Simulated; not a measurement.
## Structures of LiB3: which is lowest?

Plane-wave DFT with scalar-relativistic PAW potentials, cutoff 420 eV, Γ-centred meshes chosen by cell and gap, Gaussian smearing with energies taken to zero width. Every cell was relaxed (cell and atoms) in a run of its own, within the symmetry of its start. Functional: PBE.

Relaxed structures (starts from databases or built by putting these elements on another compound's sites):
A. Fm-3m, 4 atoms in the computed cell, a = 4.722 Å; sites (symmetry × multiplicity) Li m-3m × 4, B -43m × 8 + m-3m × 4; start: built
B. P6_3/mmc, 8 atoms in the computed cell, a = 3.181 Å, c = 6.643 Å; sites (symmetry × multiplicity) Li -6m2 × 2, B -6m2 × 2 + 3m. × 4; start: built
C. R-3c, 8 atoms in the computed cell, a = 7.013 Å, c = 4.811 Å; sites (symmetry × multiplicity) Li -3. × 6, B .2 × 18; start: built

Problem. Rank them by energy. Could pressure change the order?

Solution.
```csv
structure,group,E − E(lowest) (meV/atom),V (Å³/atom),gap on mesh (eV)
C,R-3c,0.0,8.54,0.00
A,Fm-3m,533,6.58,0.00
B,P6_3/mmc,545,7.28,0.00
```

C is lowest, 533 meV/atom under A. A is denser by 1.96 Å³/atom, so pressure favours it: ΔE/ΔV, with ΔE in eV and 1 eV/Å³ = 160.2 GPa, gives about 44 GPa for equal enthalpy if both cells were rigid; at such pressures compression changes ΔV much, so this is a scale only. Other structures may lie lower than all of these, and vibrations aren't counted.

Run times: 3 timed runs behind this (PBE cell relaxation; inputs of 4 to 8 atoms) took 15 to 71 s of wall time each, on one thread of Arm Neoverse V1 or Intel Xeon Platinum 8259CL (Skylake/Cascade Lake). Launch command: `dft run input.yaml --threads 1 --pin off --max-ram 2560MiB --backend cpu --events-out ev --progress --plain --runs-dir out`. The hosts were shared with other jobs. The program was a development build.
